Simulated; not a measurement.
# MoSe2: a single-point run

Aim: a sound single-point run of MoSe2. The structure is shown as the input types it. The cell is built on a prototype (3R-MoS2 type) and needn't be the phase found in nature.

Computed with an electronic-structure code (density functional or hybrid calculation with the settings of its input, plane waves (as first typed), unless a step's input says otherwise).

3 further runs of the same task are left out: 3 that didn't finish.

**1. The system as given**

The structure is trigonal, space group R3m (No. 160). The conventional cell has a = 3.308 Å, b = 3.308 Å, c = 19.599 Å, α = 90.00°, β = 90.00°, γ = 120.00°. Around Mo (site symmetry 3m) lie 6 Se at 2.53 Å. Se (site symmetry 3m) has 3 Mo at 2.53 Å as nearest neighbours.

Structure file:

```cif
data_structure
_symmetry_space_group_name_H-M 'P 1'
_symmetry_Int_Tables_number 1
_cell_length_a 6.8066
_cell_length_b 6.8066
_cell_length_c 6.8066
_cell_angle_alpha 28.130
_cell_angle_beta 28.130
_cell_angle_gamma 28.130
_cell_volume 61.92
loop_
_atom_site_label
_atom_site_type_symbol
_atom_site_fract_x
_atom_site_fract_y
_atom_site_fract_z
_atom_site_occupancy
Mo1 Mo 0.99998 0.99998 0.99998 1
Se1 Se 0.41783 0.41783 0.41783 1
Se2 Se 0.24886 0.24886 0.24886 1
```

**2. Running it**

input.yaml reads:

```yaml
crystal:
  lattice:
    - [1.6541560074, 0.9550274162, 6.5331238328]
    - [-1.6541560074, 0.9550274162, 6.5331238328]
    - [0.0, -1.9100548323, 6.5331238328]
  atoms:
    - { symbol: Mo, position: [-2.18109e-05, -2.18109e-05, -2.18109e-05] }
    - { symbol: Se, position: [0.4178292499, 0.4178292499, 0.4178292499] }
    - { symbol: Se, position: [0.2488592276, 0.2488592276, 0.2488592276] }
kpoints:
  mp_grid: { grid: [6, 6, 6] }
hamiltonian:
  xc: pbesol
scf:
  occupations: { method: fixed }
  n_extra_bands: 4
  mixing: { beta: 0.005 }
  max_iter: 67
output:
  forces: true
  stress: true
  eigenvalues: true
```

The run is started by

```console
$ dft run input.yaml --threads 4 --pin off --max-ram 3686MiB --backend cpu --events-out ev --progress --plain --runs-dir out
```

Q: Will this input give a usable result? If not, why, and what should change?

This run ends as converged. That alone doesn't make the input a sound one.

In the input, scf.mixing.beta is 0.005. What could go wrong: mixing too weak. Here it converged all the same; such a setting changes the road, not the converged state.

The test: delete scf.mixing.beta (the default then holds).

Of two timed runs behind this (inputs of 3 atoms), the shorter needed 2.9 s of wall time and the longer 3 s, on 4 threads (processor not recorded). For example: PBEsol single point, 2.9 s. The program was a development build.
